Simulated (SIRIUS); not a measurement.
A run of SIRIUS 7.10.0 is set up as follows.

sirius.json

```json
{
  "control": {
    "processing_unit": "cpu",
    "verbosity": 2,
    "num_bands_to_print": 23,
    "print_forces": true,
    "print_stress": true
  },
  "parameters": {
    "electronic_structure_method": "pseudopotential",
    "xc_functionals": ["XC_GGA_X_PBE", "XC_GGA_C_PBE"],
    "gk_cutoff": 9.1,
    "pw_cutoff": 18.2,
    "ngridk": [9, 9, 6],
    "shiftk": [0, 0, 0],
    "smearing": "fermi_dirac",
    "smearing_width": 0.0018374661,
    "num_bands": 23,
    "num_mag_dims": 0,
    "num_dft_iter": 100,
    "energy_tol": 1e-08,
    "density_tol": 1e-06
  },
  "iterative_solver": {
    "type": "davidson",
    "min_tolerance": 1e-09,
    "tolerance_scale": [0.1, 0.25]
  },
  "mixer": {
    "type": "anderson",
    "beta": 0.7,
    "max_history": 8
  },
  "settings": {
    "tol_ne": 1e-10,
    "pseudo_grid_cutoff": 6.5
  },
  "unit_cell": {
    "lattice_vectors": [
      [6.780148362545, 0.0, 0.0],
      [-3.390074181272, 5.87179480896, 0.0],
      [0.0, 0.0, 9.255935250201]
    ],
    "atom_coordinate_units": "lattice",
    "atom_types": ["Pd", "S"],
    "atom_files": {
      "S": "S.json",
      "Pd": "Pd.json"
    },
    "atoms": {
      "Pd": [
        [0.0, 0.0, 0.5]
      ],
      "S": [
        [0.66667, 0.33333, 0.79564],
        [0.66667, 0.33333, 0.20436]
      ]
    }
  }
}
```

Potentials or basis: PseudoDojo 0.4.1 PBE standard (scalar relativistic).

Launch:

```sh
$ upf_to_json S.upf
$ upf_to_json Pd.upf
$ OMP_NUM_THREADS=1 sirius.scf --input=sirius.json --output=out.json --task=0
```

**Question.** What does it give for the band gap on the k mesh?

**Answer.** None (metal or under the smearing width).

**Question.** Estimate the largest force.

**Answer.** 0.049 eV/Å.

**Question.** Estimate the pressure.

**Answer.** 3.7 GPa.

Stress tensor (GPa, compression positive):
```
3.63 0.00 0.00
0.00 3.63 0.00
0.00 0.00 3.81
```

Caveat: this set's palladium file may shift the pressure by some GPa.

Time and hardware: the PBE single point behind this (3 atoms in its input) took 9.5 min of wall time on one thread of Arm Neoverse V1. The host was shared with other jobs.
